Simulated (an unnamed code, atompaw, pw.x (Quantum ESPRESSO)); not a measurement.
**Equation-of-state test of one PAW (atompaw) potential (lanthanum)**

La (Z = 57), PAW, made with atompaw 4.2.0.5 (PBE, scalar-relativistic). Core [Kr] 4d10, reference 4f0 5s2 5p6 5d1 6s2 6p0. Waves: 5s (bound); 6s (bound); 5p (bound); 6p (bound, empty); 5d (bound); 5d channel at 5.15 Ry; 4f (bound, empty); 4f channel at 11.09 Ry. Local part: bessel scheme, radius 2.55 bohr. Core correction: smooth core density matched at 2.75 bohr. Augmentation charge: sinc compensation charge, radius 2.30 bohr; PAW radius 3.00 bohr; waves and projectors: bloechl.

Atomic tests: cutoffs needed: 15 Ry and 18 Ry (the cutoffs (Ry, on a coarse ladder) from which the occupation-weighted sum of valence levels, in a spherical-Bessel basis at the reference potential, stays within 10 and 1 mRy of its value at 400 Ry); ghost test: no extra level below or beside the all-electron valence levels (s, p, d, f tested) (spherical-Bessel basis up to 400 Ry, 20 bohr box); lowest eigenvalue of the overlap operator: 0.39 (s channel).

Crystal test: bcc La in pw.x 7.5, no spin, 11³ k-points, Fermi–Dirac smearing 0.01 Ry, cutoffs 40/400 Ry. The reference is all-electron LAPW (unnamed code) with the same functional, mesh and smearing; V0 and B0 come from Birch–Murnaghan fits to the pressures at five volumes. Errors are pseudo minus all-electron; Δ is the rms difference of the E(V) curves that follow from these fits, minima aligned, over ±6 % about the mean V0. Mesh and smearing are coarse, so the numbers serve the comparison and aren't converged zero-temperature values; the lattice is a test structure that the element need not adopt.

All-electron: a0 = 4.241 Å (V0 = 38.13 Å³/atom), B0 = 25.4 GPa.

Task: How far does the potential miss the all-electron equation of state?

Result: mean pressure error (GPa): +1.25; a0 (Å): 4.297; a0 error (%): +1.33; B0 error (%): +8.3; Δ (meV/atom): 9.1. This is a poor potential for the solid.

```
V (Å³/atom)  P all-electron (GPa)  P pseudo (GPa)
     35.920                  1.64            3.24
     36.866                  0.89            2.29
     37.811                  0.21            1.43
     38.756                 -0.41            0.67
     39.702                 -0.97           -0.02
```

Task: At the middle volume, how do free energy and pressure move when the wave cutoff is lowered (ecutrho held at 400 Ry)?

Result:

| cutoff (Ry) | shift of F (meV/atom) | shift of P (GPa) |
| --- | --- | --- |
| 18 | +66.5 | -0.71 |
| 24 | +7.8 | -0.13 |
| 32 | +0.2 | -0.01 |

Input at the middle volume:

```
&control
  calculation='scf', prefix='x', pseudo_dir='./', outdir='./tmp', tstress=.true., disk_io='low'
/
&system
  ibrav=0, nat=1, ntyp=1, ecutwfc=40, ecutrho=400, nbnd=13,
  occupations='smearing', smearing='fd', degauss=0.01
/
&electrons
  conv_thr=1e-09, mixing_beta=0.4, electron_maxstep=70
/
ATOMIC_SPECIES
La 1.0 La.UPF
CELL_PARAMETERS angstrom
  -2.11439468 2.11439468 2.11439468
  2.11439468 -2.11439468 2.11439468
  2.11439468 2.11439468 -2.11439468
ATOMIC_POSITIONS crystal
La 0.0000 0.0000 0.0000
K_POINTS automatic
11 11 11 0 0 0
```

```bash
pw.x < La.scf.in > La.scf.out
```

Lines of the output:

```
Message from routine setup:
     using ibrav=0 with symmetry is DISCOURAGED, use correct ibrav instead
     lattice parameter (alat)  =       6.9206  a.u.
     unit-cell volume          =     255.1613 (a.u.)^3
     number of electrons       =        11.00
     number of Kohn-Sham states=           13
     kinetic-energy cutoff     =      40.0000  Ry
     charge density cutoff     =     400.0000  Ry
     scf convergence threshold =      1.0E-09
     Exchange-correlation= SLA PW PBX PBC
     number of k points=    56  Fermi-Dirac smearing, width (Ry)=  0.0100
     iteration #  1     ecut=    40.00 Ry     beta= 0.40
     total energy              =    -458.21851220 Ry
     estimated scf accuracy    <       0.00532047 Ry
     iteration #  2     ecut=    40.00 Ry     beta= 0.40
     total energy              =    -458.22065500 Ry
     estimated scf accuracy    <       0.00051412 Ry
     iteration #  3     ecut=    40.00 Ry     beta= 0.40
     total energy              =    -458.22128519 Ry
     estimated scf accuracy    <       0.00004683 Ry
     iteration #  4     ecut=    40.00 Ry     beta= 0.40
     c_bands:  1 eigenvalues not converged
     total energy              =    -458.22138506 Ry
     estimated scf accuracy    <       0.00000762 Ry
     iteration #  5     ecut=    40.00 Ry     beta= 0.40
     total energy              =    -458.22139022 Ry
     estimated scf accuracy    <       0.00002641 Ry
     iteration #  6     ecut=    40.00 Ry     beta= 0.40
     total energy              =    -458.22139486 Ry
     estimated scf accuracy    <          3.4E-09 Ry
     iteration #  7     ecut=    40.00 Ry     beta= 0.40
     total energy              =    -458.22139514 Ry
     estimated scf accuracy    <       0.00000006 Ry
     iteration #  8     ecut=    40.00 Ry     beta= 0.40
     the Fermi energy is    10.6414 ev
!    total energy              =    -458.22139516 Ry
     estimated scf accuracy    <          6.4E-10 Ry
     smearing contrib. (-TS)   =      -0.01038700 Ry
     The total energy is F=E-TS. E is the sum of the following terms:
     one-electron contribution =      -3.69723599 Ry
     hartree contribution      =       8.69706383 Ry
     xc contribution           =      -8.72332841 Ry
     ewald contribution        =     -55.10364985 Ry
     one-center paw contrib.   =    -399.38385773 Ry
     convergence has been achieved in   8 iterations
          total   stress  (Ry/bohr**3)                   (kbar)     P=       14.30
```

The run at the middle volume (56 k-points, 8 iterations) took about 45 s on one core of a shared host (Intel(R) Xeon(R) Platinum 8259CL CPU @ 2.50GHz, 96 threads, 755 GiB, load 34).
